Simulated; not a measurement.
CrAsRu, a known structure type with other elements, at an estimated volume

```yaml
crystal:
  lattice:
    - [6.43072, 0.00000, 0.00000]
    - [-3.21536, 5.56917, 0.00000]
    - [0.00000, 0.00000, 3.56698]
  atoms:
    - { symbol: Cr, position: [0.59400, 0.00000, 0.50000] }
    - { symbol: Cr, position: [0.40600, 0.40600, 0.50000] }
    - { symbol: Cr, position: [0.00000, 0.59400, 0.50000] }
    - { symbol: Ru, position: [0.25700, 0.00000, 0.00000] }
    - { symbol: Ru, position: [0.74300, 0.74300, 0.00000] }
    - { symbol: Ru, position: [0.00000, 0.25700, 0.00000] }
    - { symbol: As, position: [0.00000, 0.00000, 0.50000] }
    - { symbol: As, position: [0.33330, 0.66670, 0.00000] }
    - { symbol: As, position: [0.66670, 0.33330, 0.00000] }
```

Method: PBE, no spin polarisation; PAW, plane waves to 420 eV, 6×6×9 Γ-centred mesh, gaussian occupations (width 0.1843 eV), atoms fixed.

Q: Which atom feels the largest force, and which way?

A: The largest is on Ru4 (and as large on other atoms): 0.67 eV/Å, components (0.67, 0.00, 0.00). It makes 50° with the line to a nearest neighbour, As8 at 2.43 Å.

Q: What does the stress say?

A: The pressure is -2.5 GPa (compression positive), so with the atoms held at these fractions the cell would first shrink. The principal stresses -6.7, -6.7, 5.8 GPa differ, so its shape would change too.

Q: Is there a gap?

A: It is a metal, with about 13 states/eV a cell as the mean within 0.25 eV of the Fermi level, mostly Cr d (75 %) and Ru d (20 %).

Q: Is it stable against the elements?

A: 0.12 eV an atom against the elements' usual phases (free molecules for gases, crystals otherwise, with no correction for O₂ or N₂), so at this geometry it isn't bound against them. Relaxing would lower it.

Q: Give the Bader charges.

A: Bader charges in e: Cr +0.83, As -0.61 to -0.30, Ru -0.32. In the mean Cr gives up most and As takes most.

Q: Describe some of the short contacts.

A: Ru–As at 2.43 Å: least valence density 0.57 e/Å³ and ELF 0.45 there. Cr–As at 2.61 Å: least valence density 0.33 e/Å³ and ELF 0.29 there. Cr–Ru at 2.81 Å: least valence density 0.28 e/Å³ and ELF 0.32 there. These are pseudo-fields; inside the PAW spheres they differ from the all-electron ones.

Origin: a known structure type with other elements, at an estimated volume, so it need not be a known compound. Caveats: no spin polarisation, so a magnetic state may lie lower; wide smearing.

Time and hardware: the run behind this (9 atoms in its input) needed 3.1 min (wall time) on one thread (processor not recorded). The program was a development build.
